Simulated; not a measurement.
## Trial structures of VIn2S3: starts and ends

Computed with DFT PBE, scalar-relativistic, plane waves, PAW. All cells share a 420 eV cutoff and Γ-centred k meshes spaced about 0.3 Å⁻¹ or finer (0.25 for metals, 2π included). Collinear spin in cells that started with moments and kept them past the coarse steps, no spin elsewhere.

Each guess was relaxed in cell and atoms at zero pressure, within the symmetry of its start. These are static total energies at zero pressure. Coordination counts S atoms around In and V (those within 1.25 times the shortest such distance or 1.15 times the sum of covalent radii; a plus sign parts nearer from farther groups; the shortest distance is added where it is long for a bond; a slash parts the counts of unlike sites).

```json
{"guess": "1", "made from": "a cell proposed by chemical analogy", "start group": "P3m1", "V start (Å³/atom)": "21.5", "end group": "P3m1", "V end (Å³/atom)": "24.7", "coordination at the end": "V 3+3, In 3", "gap on mesh (eV)": "0", "largest moment (μB)": "2.0", "E over the lowest end (meV/atom)": "117"}
{"guess": "2", "made from": "a cell proposed by chemical analogy", "start group": "P-3m1", "V start (Å³/atom)": "21.5", "end group": "P-3m1", "V end (Å³/atom)": "21.2", "coordination at the end": "V 6, In 3+3", "gap on mesh (eV)": "0", "largest moment (μB)": "1.6", "E over the lowest end (meV/atom)": "53"}
{"guess": "3", "made from": "a cell proposed by chemical analogy", "start group": "C2/m", "V start (Å³/atom)": "21.5", "end group": "C2/m", "V end (Å³/atom)": "21.5", "coordination at the end": "V 6, In 6/6 from 3.0 Å", "gap on mesh (eV)": "0", "largest moment (μB)": "1.8", "E over the lowest end (meV/atom)": "0"}
{"guess": "4", "made from": "a cell proposed by chemical analogy", "start group": "C2/c", "V start (Å³/atom)": "21.4", "end group": "?", "V end (Å³/atom)": "?", "coordination at the end": "?", "gap on mesh (eV)": "?", "largest moment (μB)": "?", "E over the lowest end (meV/atom)": "?"}
```

Guess 4 as it starts:

```cif
data_structure
_symmetry_space_group_name_H-M 'C2/c'
_symmetry_Int_Tables_number 15
_cell_length_a 6.9500
_cell_length_b 11.5600
_cell_length_c 6.9400
_cell_angle_alpha 90.000
_cell_angle_beta 112.700
_cell_angle_gamma 90.000
_cell_volume 514.38
loop_
_atom_site_label
_atom_site_type_symbol
_atom_site_symmetry_multiplicity
_atom_site_Wyckoff_symbol
_atom_site_fract_x
_atom_site_fract_y
_atom_site_fract_z
_atom_site_occupancy
V1 V 4 e 0.50000 0.59000 0.75000 1
In1 In 4 e 0.50000 0.08300 0.25000 1
In2 In 4 e 0.50000 0.75900 0.25000 1
S1 S 4 c 0.25000 0.75000 0.50000 1
S2 S 8 f 0.77300 0.92500 0.48700 1
```

Problem. Fill in the missing row: what does this guess relax into, and where does it rank?

Solution. It ends in V and In ordered on rock salt sites, space group C2/c (No. 15), with a = 7.062 Å, b = 11.685 Å, c = 6.528 Å, β = 109.7°, 21.1 Å³/atom and no gap, with moments up to 2.1 μB. It lies 77 meV/atom over the lowest end, above guess 2 and below guess 1. Counting S atoms around In and V, this end has V 4+2, In 4+2 and the lowest (guess 3) has V 6, In 6/6 from 3.0 Å.

```cif
data_structure
_symmetry_space_group_name_H-M 'C2/c'
_symmetry_Int_Tables_number 15
_cell_length_a 7.0623
_cell_length_b 11.6848
_cell_length_c 6.5281
_cell_angle_alpha 90.000
_cell_angle_beta 109.666
_cell_angle_gamma 90.000
_cell_volume 507.28
loop_
_atom_site_label
_atom_site_type_symbol
_atom_site_symmetry_multiplicity
_atom_site_Wyckoff_symbol
_atom_site_fract_x
_atom_site_fract_y
_atom_site_fract_z
_atom_site_occupancy
V1 V 4 e 0.50000 0.58017 0.75000 1
In1 In 4 e 0.50000 0.08325 0.25000 1
In2 In 4 e 0.50000 0.74586 0.25000 1
S1 S 4 c 0.25000 0.75000 0.50000 1
S2 S 8 f 0.79726 0.93500 0.49654 1
```

Formation energies are uncorrected and refer to the elements' standard structures at the same level.

Problem. Is the lowest end bound against the elements?

Solution. Yes: its formation energy is −0.55 eV/atom. A negative formation energy is needed for stability but isn't enough: competing phases decide.

Weakly bound directions are ill-defined at this level, which has no dispersion term (P3m1), and this can change margins and order among such cells. No Hubbard U is applied to the 3d shell of V. The reference form of S is held partly by dispersion forces, which this level lacks. The magnetic state reached may not be the lowest. Cells relaxed within their symmetry can be saddle points. A lower structure may well exist outside this small set. Some structure types and database cells were kept out of the candidates from the start, so a known form may be missing.

Time and hardware: 8 of the runs behind this (PBE cell relaxation; inputs of 6 to 12 atoms) took 18 s to 24 min of wall time each (median 2.7 min), on one thread of Intel Xeon Platinum 8488C (Sapphire Rapids). Launch command: `dft run input.yaml --threads 1 --pin off --max-ram 2560MiB --backend cpu --events-out ev --progress --plain --runs-dir out`. The hosts were shared, and the program was a development build.
